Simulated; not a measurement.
# BaO2: further runs on the relaxed cell

An exercise on one series of results from a longer session: the logs are not shown, and one member is left open.

Method: DFT PBE, scalar-relativistic, plane waves, PAW.

1 further run of the same task is left out (set aside as unsound or not needed).

## Starting point

Symmetry: I4/mmm, No. 139, tetragonal system. The conventional cell has a = 3.835 Å, b = 3.835 Å, c = 6.924 Å, α = 90.00°, β = 90.00°, γ = 90.00°. Ba (site symmetry 4/mmm) has 10 O at 2.72 to 2.81 Å as nearest neighbours. O (site symmetry 4mm) has 1 O at 1.49 Å as nearest neighbours.

Structure file:

```cif
data_structure
_symmetry_space_group_name_H-M 'P 1'
_symmetry_Int_Tables_number 1
_cell_length_a 4.3973
_cell_length_b 4.3973
_cell_length_c 4.3973
_cell_angle_alpha 128.299
_cell_angle_beta 128.299
_cell_angle_gamma 76.141
_cell_volume 50.91
loop_
_atom_site_label
_atom_site_type_symbol
_atom_site_fract_x
_atom_site_fract_y
_atom_site_fract_z
_atom_site_occupancy
Ba1 Ba 0.00000 0.00000 0.00000 1
O1 O 0.39228 0.39228 0.00000 1
O2 O 0.60772 0.60772 0.00000 1
```

It is the result of an earlier relaxation at this level (volume 16.97 Å³/atom; gap on the mesh: 2.31 eV).

Set-up of the first run:

Contents of input.yaml:

```yaml
crystal:
  lattice:
    - [-1.917344629, 1.917344629, 3.4618286892]
    - [1.917344629, -1.917344629, 3.4618286892]
    - [1.917344629, 1.917344629, -3.4618286892]
  atoms:
    - { symbol: Ba, position: [0.0, 0.0, 0.0] }
    - { symbol: O, position: [0.3922837501, 0.3922837501, 0.0] }
    - { symbol: O, position: [0.6077162499, 0.6077162499, 0.0] }
basis:
  ecutwfc: 420
kpoints:
  mp_grid: { grid: [10, 10, 10] }
hamiltonian:
  xc: pbesol
scf:
  occupations: { method: gaussian, width: 0.02 }
output:
  forces: true
  stress: true
  eigenvalues: true
relax:
  adjacent_minimum: "off"
  f_tol: 0.005
  max_steps: 50
  cell: { stress_tol: 0.05 }
```

On the command line:

```sh
$ dft run input.yaml --threads 1 --pin off --max-ram 2560MiB --backend cpu --events-out ev --progress --plain --runs-dir out
```

Steps of the session up to this table: Relaxing with PBEsol; The cell under PBE+D3(BJ); Relaxing with LDA.

One table of the session follows, with a row left open; its other results are not shown here.

| functional | a (Å) | b (Å) | c (Å) | volume (Å³/atom) | gap on the mesh (eV) |
| --- | --- | --- | --- | --- | --- |
| PBE | 4.397 | 4.397 | 4.397 | 16.97 | 2.31 |
| PBEsol | ? | ? | ? | ? | ? |
| PBE+D3(BJ) | 4.356 | 4.356 | 4.356 | 16.55 | 2.30 |
| LDA | 4.242 | 4.242 | 4.242 | 15.43 | 1.93 |

Q: Estimate the row for PBEsol from the others.

As computed: a (Å): 4.304; b (Å): 4.304; c (Å): 4.304; volume (Å³/atom): 16.03; gap on the mesh (eV): 2.06. In the column «a (Å)» it lies between LDA (4.242) and PBE+D3(BJ) (4.356).

The volumes rise in the order LDA, PBEsol, PBE+D3(BJ), PBE, over 10.0 %. PBE+D3(BJ) comes nearest to the reported cell (+1.4 %).

Wall-clock times with 3 atoms in the input, where recorded: PBE cell relaxation, 56 s; LDA cell relaxation, 83 s; PBEsol cell relaxation, 86 s; PBE+D3(BJ) cell relaxation, 98 s. They ran on one thread of Arm Neoverse N1 or Arm Neoverse V1. This isn't a like-for-like benchmark. The hosts were shared, and the program was a development build.
